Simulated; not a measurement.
The calculation used DFT PBE, scalar-relativistic, plane waves, PAW. Settings: cutoff 420 eV, Γ-centred meshes spaced at most about 0.3 Å⁻¹, and about 0.25 Å⁻¹ or finer for metals (2π included), Gaussian smearing. No spin polarisation.

These are static total energies at zero pressure.

Problem. Which of these relaxed structures of TiAl₃ is the lowest in energy?
A.

```cif
data_structure
_symmetry_space_group_name_H-M 'Pmm2'
_symmetry_Int_Tables_number 25
_cell_length_a 2.8008
_cell_length_b 4.7145
_cell_length_c 4.9322
_cell_angle_alpha 90.000
_cell_angle_beta 90.000
_cell_angle_gamma 90.000
_cell_volume 65.13
loop_
_atom_site_label
_atom_site_type_symbol
_atom_site_symmetry_multiplicity
_atom_site_Wyckoff_symbol
_atom_site_fract_x
_atom_site_fract_y
_atom_site_fract_z
_atom_site_occupancy
Ti1 Ti 1 b 0.00000 0.50000 0.16295 1
Al1 Al 1 d 0.50000 0.50000 0.66399 1
Al2 Al 1 c 0.50000 0.00000 0.33383 1
Al3 Al 1 a 0.00000 0.00000 0.83922 1
```

B.

```cif
data_structure
_symmetry_space_group_name_H-M 'Pmmm'
_symmetry_Int_Tables_number 47
_cell_length_a 2.9991
_cell_length_b 3.9415
_cell_length_c 5.5306
_cell_angle_alpha 90.000
_cell_angle_beta 90.000
_cell_angle_gamma 90.000
_cell_volume 65.38
loop_
_atom_site_label
_atom_site_type_symbol
_atom_site_symmetry_multiplicity
_atom_site_Wyckoff_symbol
_atom_site_fract_x
_atom_site_fract_y
_atom_site_fract_z
_atom_site_occupancy
Ti1 Ti 1 a 0.00000 0.00000 0.00000 1
Al1 Al 1 c 0.00000 0.00000 0.50000 1
Al2 Al 2 t 0.50000 0.50000 0.75664 1
```

Solution. B. The other, A, lies 11 meV/atom higher. Forms: B Pmmm; A Pmm2. Counting all near atoms (those within 1.25 times the shortest distance at each site): B has Ti 12, Al 12; A has Ti 12, Al 12. Origin: A, reached from a Materials Project cell, among other starts; B, invented. The lowest form computed isn't among them: it has Ti and Al ordered on fcc sites, space group I4/mmm (No. 139), 15.8 Å³/atom and lies 151 meV/atom below the best shown.

For metals, differences of a few meV/atom aren't resolved. Cells relaxed within their symmetry can be saddle points. Some candidate types were left out of the draw beforehand, so a known form may be missing.
